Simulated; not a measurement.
Structures of ZnB$_{2}$P: which is lowest?

Plane-wave DFT with scalar-relativistic PAW potentials, cutoff 420 eV, Γ-centred meshes chosen by cell and gap, Gaussian smearing with energies taken to zero width. Every cell was relaxed (cell and atoms) in a run of its own, within the symmetry of its start. Functional: PBE.

Relaxed structures (starts from databases or built by putting these elements on another compound's sites):
A. I-42d, 8 atoms in the computed cell, a = 4.919 Å, c = 8.598 Å; sites (symmetry × multiplicity) Zn -4.. × 4, B .2. × 8, P -4.. × 4; start: built
B. R-3m, 4 atoms in the computed cell, a = 3.003 Å, c = 16.437 Å; sites (symmetry × multiplicity) Zn -3m × 3, B 3m × 6, P -3m × 3; start: built

Question: Rank them by energy. Could pressure change the order?

Answer:
```tsv
structure	group	E − E(lowest) (meV/atom)	V (Å³/atom)	gap on mesh (eV)
A	I-42d	0.0	13.00	0.00
B	R-3m	223	10.70	0.00
```

A is lowest, 223 meV/atom under B. B is denser by 2.30 Å³/atom, so pressure favours it: ΔE/ΔV, with ΔE in eV and 1 eV/Å³ = 160.2 GPa, gives about 16 GPa for equal enthalpy if both cells were rigid; at such pressures compression changes ΔV much, so this is a scale only. Other structures may lie lower than all of these, and vibrations aren't counted.

Cost: of two timed runs behind this (PBE cell relaxation; inputs of 4 to 8 atoms), the shorter took 3.4 min of wall time and the longer 7.2 min, on one thread of Arm Neoverse N1. Launch command: `dft run input.yaml --threads 1 --pin off --max-ram 2560MiB --backend cpu --events-out ev --progress --plain --runs-dir out`. The hosts were shared, so the times are rough. The program was a development build.
